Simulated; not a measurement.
An input:

```yaml
crystal:
  lattice:
    - [0.0, 3.2317434665, 3.2317434665]
    - [3.2317434665, 0.0, 3.2317434665]
    - [3.2317434665, 3.2317434665, 0.0]
  atoms:
    - { symbol: Sc, position: [0.125, 0.125, 0.125] }
    - { symbol: Sc, position: [0.875, 0.875, 0.875] }
hamiltonian:
  xc: pbe
  pseudopotentials:
    kind: paw
    paw:
      Sc: "pseudopotentials/Sc.paw"
basis:
  ecutwfc: 420
  fft_grid_basis: typed
kpoints:
  mp_grid: { grid: [9, 9, 9], shift: [0, 0, 0] }
magnetization:
  spin_polarized: false
scf:
  occupations: { method: fermi_dirac, width: 0.1 }
relax:
  max_steps: 60
  f_tol: 0.01
  cell: {}
```

Output

```
Engine: dft, x86_64-unknown-linux-gnu
Pseudopotentials: kind: paw
Pseudopotential: Sc, paw, valence charge 11, recommended cutoff 420 eV (normal) 
Functional definition: PBE
  parameter kappa = 0.804
  parameter beta = 0.06672455060314922
  exchange = pbe_x(kappa = kappa, mu = beta*pi^2/3)
  correlation = pbe_c(beta = beta)
Crystal: 2 atoms, lattice volume = 67.506 Å³
Basis set: ecut = 420 eV, 1363 PW (Γ), exchange–correlation on 64×64×64 points (8 copies of the dense FFT grid, shifted against one another)
Bands: 15, of which v1, the nominal top of the filled ones, is band 11 counted from 1 (10 counted from 0)
Symmetry: 48 space group operations
Space group: Fd-3m (ITA 227), of the structure as read, at distance tolerance 4.1e-5 Å
k-points: 35 of 729
Non-local potential: Sc, projectors of the file, l = 0: 3, l = 1: 2, l = 2: 3, l = 3: 1
PAW form: soft (Blöchl's): semilocal exchange-correlation on the pseudo side does not see the compensation charge
PAW one-centre angular grid: Sc, 590 points (default); XC on 64 Gauss nodes
Initial density: superposition of atomic densities (neutral atoms: chi_scale 0, normalization atom), corrected by the library's trained network
Initial wavefunctions: pseudopotential atomic-orbital guess
Functional: x = pbe(κ = 0.804, μ = 0.2195149727645171), c = pbe(β = 0.06672455060314922)
SCF iter   1: F=—  HF=-4267.720298 eV  |F-HF|=—  |Δ(HF+E_count)|=         —  Δρ=3.80e-3  dr2=1.26e-2  ethr=1.77e-3  ⟨swp⟩=4.0  Hψ=4840  notcnv=0
automatic band count: the SCF goes on with 19 bands, as 15 were too few: the levels above may hold too much charge
SCF iter   2: F=—  HF=-4267.720508 eV  |F-HF|=—  |Δ(HF+E_count)|=   2.10e-4  Δρ=2.55e-3  dr2=6.57e-3  ethr=5.75e-5  ⟨swp⟩=1.0  Hψ=945  notcnv=0
SCF iter   3: F=—  HF=-4267.720663 eV  |F-HF|=—  |Δ(HF+E_count)|=   1.55e-4  Δρ=4.01e-4  dr2=2.52e-4  ethr=2.99e-5  ⟨swp⟩=2.0  Hψ=736  notcnv=0
SCF iter   4: F=—  HF=-4267.720642 eV  |F-HF|=—  |Δ(HF+E_count)|=   2.18e-5  Δρ=1.25e-4  dr2=8.17e-6  ethr=1.14e-6  ⟨swp⟩=2.0  Hψ=736  notcnv=0
SCF iter   5: F=—  HF=-4267.720643 eV  |F-HF|=—  |Δ(HF+E_count)|=   1.26e-6  Δρ=2.96e-5  dr2=4.59e-7  ethr=3.71e-8  ⟨swp⟩=2.0  Hψ=774  notcnv=0
SCF iter   6: F=-4267.720643 eV  HF=-4267.720643 eV  |F-HF|=1.83e-8  |Δ(HF+E_count)|=   4.43e-7  Δρ=5.41e-6  dr2=1.46e-8  ethr=4.55e-10  ⟨swp⟩=4.0  Hψ=1808  notcnv=0
SCF 1 converged in 6 iterations: F = -4267.720643 eV  dr2 = 1.46e-8
relax step   1: F+E_penalty+E_count = -4267.72064333 eV  Δ(F+E_penalty+E_count) = +0.000e0 eV  max|allowed force component| = 1.850e-17 eV/Å  Δτ_max = 0.0000 Å  P = +0.456 GPa  Ω = 67.506 Å³  (6 SCF iters, dr2 threshold 1.00e-7 eV, accepted)
...
iter 5 did not close the SCF: its close was put off for the readings that it lacked (scf_convergence_deferred on its scf_iter line)
SCF iter   5: F=-4267.725642 eV  HF=-4267.725642 eV  |F-HF|=9.09e-13  |Δ(HF+E_count)|=  3.64e-11  Δρ=5.88e-8  dr2=4.74e-12  ethr=1.00e-12  ⟨swp⟩=1.0  Hψ=665  notcnv=0
iter 6 did not close the SCF: its close was put off for the readings that it lacked (scf_convergence_deferred on its scf_iter line)
SCF iter   6: F=-4267.725642 eV  HF=-4267.725642 eV  |F-HF|=0.00e0  |Δ(HF+E_count)|=  3.64e-12  Δρ=1.27e-8  dr2=9.28e-14  ethr=1.00e-12  ⟨swp⟩=1.0  Hψ=665  notcnv=0
iter 7 did not close the SCF: its close was put off for the readings that it lacked (scf_convergence_deferred on its scf_iter line)
SCF iter   7: F=-4267.725642 eV  HF=-4267.725642 eV  |F-HF|=0.00e0  |Δ(HF+E_count)|=    0.00e0  Δρ=2.05e-9  dr2=3.26e-15  ethr=1.00e-12  ⟨swp⟩=1.0  Hψ=665  notcnv=0
iter 8 did not close the SCF: its close was put off for the readings that it lacked (scf_convergence_deferred on its scf_iter line)
SCF iter   8: F=-4267.725642 eV  HF=-4267.725642 eV  |F-HF|=9.09e-13  |Δ(HF+E_count)|=    0.00e0  Δρ=4.02e-10  dr2=1.43e-16  ethr=1.00e-12  ⟨swp⟩=1.0  Hψ=665  notcnv=0
SCF iter   9: F=-4267.725642 eV  HF=-4267.725642 eV  |F-HF|=1.82e-12  |Δ(HF+E_count)|=    0.00e0  Δρ=6.82e-11  dr2=2.70e-18  ethr=1.00e-12  ⟨swp⟩=1.7  Hψ=1508  notcnv=0
SCF 4 converged in 9 iterations: F = -4267.725642 eV  dr2 = 2.70e-18
relax step   4: F+E_penalty+E_count = -4267.72564203 eV  Δ(F+E_penalty+E_count) = -3.710e-4 eV  max|allowed force component| = 9.252e-17 eV/Å  Δτ_max = 0.0000 Å  P = +0.026 GPa  Ω = 70.972 Å³  stress off target by 2.64e-2 GPa  SCF on the basis re-selected at this cell (its energy is not comparable with the rows above)  (9 SCF iters)
basis re-selected at this cell: Δ(F+E_penalty+E_count) = -3.710e-4 eV, ΔP = -0.002 GPa vs the last step (what re-selecting the basis moved, of the pressure what is left beyond the Pulay correction that the steps carried, after the strain that the cell walked since its last selection, with what the two solves' SCF thresholds leave and, on support functions, any second-order correction that the steps lacked; it is no measure of the basis error at this ecutwfc). This SCF's stress stands 2.64e-2 GPa from its target on what of the cell is left free (relax.cell.stress_tol is 5.00e-2 GPa) and its largest allowed force component is 9.25e-17 eV/Å (relax.f_tol is 1.00e-2 eV/Å): within both
SCF converged after 9 iterations
Free energy (F): -4267.725642 eV
Harris-Foulkes:  -4267.725642 eV  (|F-HF|=1.82e-12)
Internal energy: -4267.528495 eV  (E = F + TS)
E sigma→0 (E₀):  -4267.627068 eV
Entropy (-TS):   -0.197147 eV (-98.574 meV/atom)
Fermi energy:    5.498316 eV
--- Per-component energies (eV) ---
  E_band       = -426.747723
  E_kinetic    = 519.335512
  E_local      = -2197.282106  (includes V_loc(G=0)·N_el)
  E_nonlocal   = 173.197282
  E_hartree    = 783.619683
  E_xc         = -205.153499
  E_vxc        = -253.651080  (∫ρ·V_xc dr)
  E_paw        = -1913.165474  (= ΣΔE_a)
  E_vpaw       = -235.586716  (= ΣTr[D̂ρ^β])
  E_aug_tail   = 0.000020  (compensation charges beyond the density's cutoff)
  E_ewald      = -1428.079913
  E_smearing   = -0.197147  (= −TS)
  E_closure    = 0.000000  (closes the sum)
  Σ components = -4267.725642   (vs F -4267.725642, Δ=0.00e0)
--- Forces (eV/Å), atoms counted from 1 ---
  atom   1  Sc     0.00000000    -0.00000000     0.00000000
  atom   2  Sc    -0.00000000     0.00000000     0.00000000
  max |Σ_I F_I| component: 1.85e-17 eV/Å
--- Stress (GPa, compression-positive) ---
        0.026413       0.000000       0.000000
        0.000000       0.026413       0.000000
       -0.000000       0.000000       0.026413
  P = ⅓ Tr σ = 0.0264 GPa (0.264 kbar)
--- Relaxed structure (3 steps of the walk, 3 accepted, 1 SCFs on fresh bases) ---
  F+E_penalty+E_count = -4267.72564203 eV   max|allowed force component| = 9.252e-17 eV/Å   (the final SCF, on the basis selected at the relaxed cell)
  cell:  # Å, volume = 70.9718 Å³
    - [5.604909236185149e-34, 3.2861346734896193, 3.2861346734896184]
    - [3.2861346734896184, -2.0381488131582345e-34, 3.2861346734896184]
    - [3.2861346734896184, 3.2861346734896193, -8.152595252632943e-34]
  atoms:
    - { symbol: Sc, position: [0.125, 0.125, 0.125] }
    - { symbol: Sc, position: [0.875, 0.8750000000000002, 0.8749999999999999] }
```

The PBE relaxation behind this (2 atoms in its input) took 16 s (wall time) on one thread (processor not recorded). The program was a development build.
